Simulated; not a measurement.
## Structures of Y3Ge: which is lowest?

Plane-wave DFT with scalar-relativistic PAW potentials, cutoff 420 eV, Γ-centred meshes chosen by cell and gap, Gaussian smearing with energies taken to zero width. Every cell was relaxed (cell and atoms) in a run of its own, within the symmetry of its start. Functional: PBE.

Relaxed structures (starts from databases or built by putting these elements on another compound's sites):
A. P6_3/mmc, 8 atoms in the computed cell, a = 5.142 Å, c = 9.464 Å; sites (symmetry × multiplicity) Y -6m2 × 2 + 3m. × 4, Ge -6m2 × 2; start: built
B. Pm-3m, 4 atoms in the computed cell, a = 4.695 Å; sites (symmetry × multiplicity) Y 4/mm.m × 3, Ge m-3m × 1; start: built

Question: Rank them by energy. Could pressure change the order?

Answer:
```tsv
structure	group	E − E(lowest) (meV/atom)	V (Å³/atom)	gap on mesh (eV)
B	Pm-3m	0.0	25.87	0.00
A	P6_3/mmc	51	27.09	0.00
```

B is lowest, 51 meV/atom under A. The lowest is also the densest of these, so pressure wouldn't bring one of the others in at first order. Other structures may lie lower than all of these, and vibrations aren't counted.

Of two timed runs behind this (PBE cell relaxation; inputs of 4 to 8 atoms), the shorter took 34 s of wall time and the longer 2 min, on one thread of Intel Xeon Platinum 8488C (Sapphire Rapids). The hosts were shared, and the program was a development build.
